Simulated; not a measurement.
All numbers below come from DFT PBE, scalar-relativistic, plane waves, PAW. Settings: cutoff 420 eV, Γ-centred meshes spaced at most about 0.3 Å⁻¹, and about 0.25 Å⁻¹ or finer for metals (2π included), Gaussian smearing. No spin polarisation in the final relaxations.

Each of these unrelaxed guesses is relaxed in cell and atoms within its symmetry. A guess keeps its type if space group and coordination stay and the shape of the cell changes little (axis ratios within about 15 %, angles within 6°); the volume may change.

1. TaOF

```
CELL_PARAMETERS angstrom
3.29251 0.00000 0.00000
0.00000 3.29251 0.00000
0.00000 0.00000 5.69008
ATOMIC_POSITIONS crystal
Ta 0.00000 0.50000 0.75000
Ta 0.50000 0.00000 0.25000
O 0.00000 0.00000 0.00000
O 0.50000 0.50000 0.00000
F 0.00000 0.50000 0.35700
F 0.50000 0.00000 0.64300
```

2. ZnGe2N2

```
CELL_PARAMETERS angstrom
3.13470 -1.80173 0.00000
3.13470 1.80173 0.00000
-0.57176 0.00000 8.71071
ATOMIC_POSITIONS crystal
Zn 0.10232 0.89768 0.00000
Ge 0.76614 0.51284 0.73989
Ge 0.48716 0.23386 0.26011
N 0.75937 0.55147 0.86642
N 0.44853 0.24063 0.13358
```

3. BeCd2S2

```
CELL_PARAMETERS angstrom
4.04349 0.00000 0.00000
-2.02174 3.50176 0.00000
0.00000 0.00000 13.60568
ATOMIC_POSITIONS crystal
Be 0.00000 0.00000 0.25000
Be 0.00000 0.00000 0.75000
Cd 0.33333 0.66667 0.61764
Cd 0.66667 0.33333 0.11764
Cd 0.33333 0.66667 0.88236
Cd 0.66667 0.33333 0.38236
S 0.00000 0.00000 0.00000
S 0.00000 0.00000 0.50000
S 0.33333 0.66667 0.25000
S 0.66667 0.33333 0.75000
```

4. TaOF

```
CELL_PARAMETERS angstrom
2.92904 0.00000 0.00000
0.00000 2.92904 0.00000
0.00000 0.00000 4.02674
ATOMIC_POSITIONS crystal
Ta 0.00000 0.00000 0.00000
O 0.50000 0.50000 0.00000
F 0.00000 0.00000 0.50000
```

Question: Which keep their type?

Answer: Guess 4 keeps its type.

```csv
guess,kept,start group,end group,V start (Å³/atom),V end,"b/a and c/a, end over start",nearest neighbours start,nearest neighbours end
1,no,P4/nmm,P4/nmm,10.3,16.3,"1.00, 1.53","F 5, O 8, Ta 9","F 1, O 8, Ta 5"
2,no,C2,C2,19.7,14.8,"1.06, 1.25","Ge 1, N 1, Zn 6","Ge 3, N 5, Zn 4"
3,no,P6_3/mmc,P6_3/mmc,19.3,26.1,"1.00, 2.02","Be 3, Cd 9, S 3/6","Be 3, Cd 3, S 3/6"
4,yes,P4/mmm,P4/mmm,11.5,12.4,"1.00, 1.02","F 2, O 4, Ta 6","F 2, O 4, Ta 6"
```

Neighbours count within 15 % of an atom's shortest distance; end groups are read at 0.02 Å (0.05 Å in metals).

No dispersion correction is applied, so the spacing and binding between layers, chains or molecules are poorly described (TaOF P4/nmm, ZnGe2N2 C2, BeCd2S2 P6_3/mmc). These runs have no spin–orbit coupling, which can matter for Ta. Cells relaxed within their symmetry can be saddle points.

In counts of neighbours, a slash parts the counts of unlike sites.

Cost: 4 of the runs behind this (PBE cell relaxation; inputs of 3 to 10 atoms) needed 23 s to 2.4 min of wall time each, on one thread of various Intel Xeon processors. Launch command: `dft run input.yaml --threads 1 --pin off --max-ram 2560MiB --backend cpu --events-out ev --progress --plain --runs-dir out`. The hosts were shared, so the times are rough. The program was a development build.
